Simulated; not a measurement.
Steps from a short run of molecular dynamics on a 2×2×1 supercell (16 atoms) of BiB2Sb (ordering on zincblende), relaxed with r2SCAN; forces from PBEsol, 2×2×2 mesh, Fermi-Dirac smearing of 0.039 eV, a Langevin thermostat at fixed volume, set at 450 K. Classical nuclei, no spin polarisation; a few dozen steps show the first response, not equilibrium. The structure comes from a prototype and may be hypothetical.

Cell vectors in Å:
```
7.5864 0.0000 0.0000
0.0000 7.5864 0.0000
0.0000 0.0000 5.3646
```

Question: At 6 fs the positions in Å are
```
Sb   0.002   0.020  -0.009
B   -0.082   1.938   4.125
Bi   1.897   1.892   2.682
B    1.890  -0.019   1.308
Sb   0.012   3.805  -0.009
B   -0.005   5.701   4.050
Bi   1.870   5.697   2.684
B    1.882   3.790   1.290
Sb   3.790   0.012  -0.008
B    3.823   1.861   4.071
Bi   5.701   1.882   2.687
B    5.690  -0.012   1.278
Sb   3.806   3.785   0.005
B    3.831   5.660   4.070
Bi   5.693   5.689   2.683
B    5.717   3.799   1.283
```
What are the forces, and how far does the free energy (smearing included) lie above that of step 0, with the atoms on their sites?

Answer: 7.8 meV an atom; forces in eV/Å:
```
Sb  -0.089  -0.182   0.144
B    0.895  -0.379  -0.275
Bi  -0.298   0.038   0.361
B    0.036   0.266  -0.499
Sb  -0.162   0.274   0.166
B   -0.027   0.074   0.493
Bi   0.552  -0.279   0.037
B    0.250   0.048  -0.245
Sb   0.029  -0.528   0.175
B   -0.333   0.446   0.131
Bi  -0.185   0.150  -0.348
B    0.031   0.059  -0.107
Sb  -0.031  -0.157  -0.004
B   -0.517   0.301   0.249
Bi   0.004  -0.046  -0.244
B   -0.155  -0.084  -0.032
```

Question: At 12 fs the positions in Å are
```
Sb   0.004   0.036  -0.014
B   -0.144   1.977   4.144
Bi   1.895   1.888   2.678
B    1.879  -0.036   1.319
Sb   0.024   3.824  -0.019
B    0.007   5.704   4.031
Bi   1.844   5.704   2.685
B    1.863   3.801   1.303
Sb   3.795   0.019  -0.017
B    3.849   1.838   4.062
Bi   5.711   1.867   2.691
B    5.681  -0.018   1.280
Sb   3.817   3.780   0.007
B    3.863   5.643   4.061
Bi   5.691   5.687   2.680
B    5.732   3.800   1.298
```
What are the forces, and how far does the free energy (smearing included) lie above that of step 0, with the atoms on their sites?

Answer: 23.7 meV an atom; forces in eV/Å:
```
Sb  -0.231  -0.261   0.177
B    1.531  -0.730  -0.276
Bi  -0.380   0.110   0.525
B    0.138   0.525  -0.760
Sb  -0.376   0.343   0.405
B   -0.326   0.256   0.735
Bi   1.116  -0.444   0.038
B    0.503  -0.070  -0.421
Sb  -0.084  -0.868   0.334
B   -0.632   0.737   0.154
Bi  -0.389   0.290  -0.666
B    0.186   0.064  -0.176
Sb  -0.088  -0.222   0.059
B   -0.942   0.463   0.377
Bi   0.162  -0.049  -0.316
B   -0.189  -0.145  -0.188
```

Question: At 24 fs the positions in Å are
```
Sb   0.006   0.067  -0.036
B   -0.144   1.976   4.116
Bi   1.888   1.889   2.667
B    1.881  -0.025   1.250
Sb   0.042   3.871  -0.031
B   -0.009   5.734   4.059
Bi   1.803   5.709   2.691
B    1.860   3.836   1.314
Sb   3.821   0.030  -0.030
B    3.840   1.851   4.045
Bi   5.725   1.833   2.691
B    5.687  -0.009   1.230
Sb   3.838   3.772   0.009
B    3.844   5.657   4.080
Bi   5.689   5.677   2.660
B    5.709   3.756   1.290
```
What are the forces, and how far does the free energy (smearing included) lie above that of step 0, with the atoms on their sites?

Answer: 26.0 meV an atom; forces in eV/Å:
```
Sb  -0.213  -0.334   0.204
B    1.750  -0.227   0.038
Bi  -0.328   0.115   0.274
B    0.209   0.380  -0.123
Sb  -0.734  -0.379   0.493
B   -0.444   0.317   0.320
Bi   1.479  -0.008  -0.105
B    0.601  -0.394  -0.514
Sb  -0.448  -0.848   0.162
B   -0.523   0.614   0.175
Bi  -0.703   0.501  -0.876
B    0.316  -0.128   0.265
Sb  -0.503  -0.025  -0.032
B   -0.698   0.371   0.051
Bi  -0.085  -0.053  -0.228
B    0.326   0.098  -0.103
```

Question: At 36 fs the positions in Å are
```
Sb   0.003   0.099  -0.064
B    0.067   1.904   4.061
Bi   1.877   1.893   2.659
B    1.951   0.030   1.202
Sb   0.047   3.912  -0.036
B   -0.088   5.792   4.125
Bi   1.770   5.711   2.688
B    1.912   3.814   1.287
Sb   3.841   0.041  -0.037
B    3.779   1.931   4.085
Bi   5.728   1.803   2.688
B    5.740  -0.037   1.185
Sb   3.841   3.778   0.013
B    3.745   5.714   4.087
Bi   5.694   5.667   2.637
B    5.736   3.709   1.251
```
What are the forces, and how far does the free energy (smearing included) lie above that of step 0, with the atoms on their sites?

Answer: 24.1 meV an atom; forces in eV/Å:
```
Sb   0.608  -0.526   0.776
B   -0.579   1.034  -0.050
Bi   0.628   0.101  -0.332
B   -0.493  -0.230   0.384
Sb  -0.288  -1.236   0.244
B    0.230  -0.108  -0.564
Bi   1.086   0.257  -0.183
B    0.037   0.026  -0.104
Sb  -0.289  -0.415  -0.030
B    0.180  -0.159  -0.325
Bi  -0.232   0.591  -0.210
B   -0.187   0.152   0.573
Sb  -0.386   0.582  -0.093
B    0.143  -0.147  -0.300
Bi  -0.704  -0.180   0.004
B    0.246   0.259   0.210
```

Question: At 72 fs the positions in Å are
```
Sb   0.001   0.175  -0.086
B   -0.139   2.171   4.127
Bi   1.875   1.907   2.638
B    1.788   0.024   1.203
Sb   0.053   3.950  -0.014
B   -0.086   5.826   4.041
Bi   1.719   5.769   2.663
B    1.924   3.835   1.365
Sb   3.818   0.080  -0.031
B    3.786   1.900   3.958
Bi   5.743   1.742   2.705
B    5.727   0.005   1.238
Sb   3.810   3.842  -0.031
B    3.794   5.711   4.054
Bi   5.673   5.664   2.602
B    5.715   3.776   1.233
```
What are the forces, and how far does the free energy (smearing included) lie above that of step 0, with the atoms on their sites?

Answer: 57.0 meV an atom; forces in eV/Å:
```
Sb  -0.640  -0.276   0.090
B    1.512  -1.521  -0.532
Bi  -0.635   0.147   0.387
B    1.038   0.195   0.063
Sb  -0.473   0.370   0.711
B   -0.131   0.109   0.401
Bi   1.810  -0.159   0.023
B   -0.004   0.184  -1.087
Sb  -0.606  -0.625   0.021
B    0.011   0.347   0.889
Bi  -0.820   2.000  -0.781
B    0.016  -0.428  -0.375
Sb  -0.148  -0.459  -0.053
B   -0.524   0.628  -0.149
Bi  -0.538  -0.013   0.257
B    0.132  -0.501   0.135
```

Question: At 84 fs the positions in Å are
```
Sb  -0.011   0.188  -0.089
B   -0.119   2.068   4.102
Bi   1.872   1.901   2.645
B    1.776   0.010   1.151
Sb   0.027   3.959  -0.002
B   -0.083   5.894   4.093
Bi   1.719   5.777   2.654
B    1.945   3.859   1.402
Sb   3.810   0.077  -0.020
B    3.786   1.859   4.036
Bi   5.750   1.729   2.691
B    5.752  -0.027   1.192
Sb   3.799   3.849  -0.067
B    3.903   5.769   4.030
Bi   5.660   5.665   2.613
B    5.702   3.751   1.203
```
What are the forces, and how far does the free energy (smearing included) lie above that of step 0, with the atoms on their sites?

Answer: 62.3 meV an atom; forces in eV/Å:
```
Sb  -0.452  -0.454   0.218
B    1.474   0.144  -0.192
Bi  -0.257  -0.047   0.301
B    1.225   0.299   0.568
Sb  -0.058  -0.278   0.182
B   -0.141  -0.736  -0.311
Bi   1.750   0.178   0.413
B   -0.254  -0.102  -1.411
Sb  -0.350  -0.887   0.165
B    0.003   0.825  -0.089
Bi  -1.186   1.726  -0.784
B   -0.446  -0.140   0.262
Sb  -0.046  -0.269   0.254
B   -1.733   0.161   0.296
Bi   0.480  -0.132  -0.370
B   -0.011  -0.288   0.499
```

Timing: the PBEsol dynamics run behind this (16 atoms in its input) took 2.6 min on 4 threads (processor not recorded). Launch command: `dft run input.yaml --threads 4 --pin off --max-ram 3686MiB --backend cpu --events-out ev --progress --plain --runs-dir out`. The program was a development build.
